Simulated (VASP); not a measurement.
## CsBi in VASP: the effect of target pressure

CsBi:

```
CELL_PARAMETERS angstrom
3.87482 0.00000 0.00000
-1.93741 3.35569 0.00000
0.00000 0.00000 6.54002
ATOMIC_POSITIONS crystal
Cs 0.00000 0.00000 0.50000
Bi 0.66667 0.33333 0.00000
```

The cell was built by a generator and needn't be a form met in nature.

Alike in all runs:

```yaml
Program: VASP 6.6.1
Task: relaxation of cell and atoms
Functional: PBE
Potentials_or_basis: VASP PAW PBE potentials, release 64 (Cs_sv, Bi_d)
Cutoff: 600 eV
k_mesh: 8 × 8 × 4
Occupations: fermi-dirac, width 0.05 eV
Spin: no spin polarisation
```

Each run relaxes the cell or the atoms first.

```tsv
target pressure	target pressure	relaxed volume (Å³/atom)
0 GPa	-	42.58
2 GPa	2 GPa	38.64
5 GPa	5 GPa	?
10 GPa	10 GPa	31.85
20 GPa	20 GPa	28.00
30 GPa	30 GPa	25.72
```

**Question.** What does the run with target pressure 5 GPa give?

**Answer.** Relaxed volume 35.29 Å³/atom.

Worked out: In Murnaghan's law V^(-B') rises as a straight line in P. The other rows fit best with B' = 4.1, V0 = 42.50 Å³/atom and B0 = 18 GPa, which gives 35.31 Å³/atom at 5 GPa, against the run's 35.29.

Caveats: the cell is relaxed towards a set pressure, so the enthalpy falls and the energy may rise (some runs); the volume moved by over 15 % at a fixed basis, so the end points are rough (some runs).

Time and hardware: 6 timed runs behind this (PBE cell relaxation; inputs of 2 atoms) needed 1.9 to 17 min of wall time each (median 6.1 min), on one MPI rank of Intel Xeon 6975P-C (Granite Rapids). Launch command: `mpirun -np 1 vasp_std > vasp.out`. The hosts were shared with other jobs, which can slow a run.
